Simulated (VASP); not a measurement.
Runs of VASP 6.6.1 on Si48H16CF4. The cell holds a slab with vacuum, 69 atoms: a = 10.862 Å, b = 10.862 Å, c = 23.428 Å, α = 90.00°, β = 90.00°, γ = 90.00°. The cell was built by a generator and needn't be a form met in nature.

```tsv
level	potentials or basis	grid for exact exchange (PRECFOCK)	screening parameter	gap on the mesh (eV)	largest force (eV/Å)
HSE06+D3(BJ)	VASP PAW PBE potentials, release 64 (Si, H, C, F)	Fast	0.2 1/A	(c)	0.90
RPBE+D3(BJ)	VASP PAW PBE potentials, release 64 (Si, H, C, F)	-	-	0.51	0.65
LDA	VASP PAW LDA potentials, release 64 (Si, H, C, F)	-	-	0.43	(b)
rev-vdW-DF2	VASP PAW PBE potentials, release 64 (Si, H, C, F)	-	-	0.49	0.37
optB86b-vdW	VASP PAW PBE potentials, release 64 (Si, H, C, F)	-	-	0.49	0.36
RPBE	VASP PAW PBE potentials, release 64 (Si, H, C, F)	-	-	0.51	(a)
PBEsol	VASP PAW PBE potentials, release 64 (Si, H, C, F)	-	-	0.44	0.39
```

Alike in all rows: task single point; no spin polarisation; cell as given; k mesh 1 × 1 × 1; cutoff (eV) 400; smearing gaussian 0.05 eV.

Estimate the missing entries.

(a) 0.42; (b) 0.85; (c) 1.03.

Caveats: the PAW data sets were made with another functional, which shifts forces and pressure a little (some runs).

A k mesh can miss the band edges.

Runs at the PBE level aren't shown here.

Wall times with 69 atoms in the input: LDA single point, 52 s; PBEsol single point, 62 s; RPBE+D3(BJ) single point, 69 s; RPBE single point, 70 s; optB86b-vdW single point, 4.2 min; rev-vdW-DF2 single point, 4.4 min; HSE06+D3(BJ) single point, 6.8 min. They ran on 8 MPI ranks of AMD EPYC 9R45 (Zen 5). This isn't a like-for-like benchmark. The hosts were shared with other jobs.
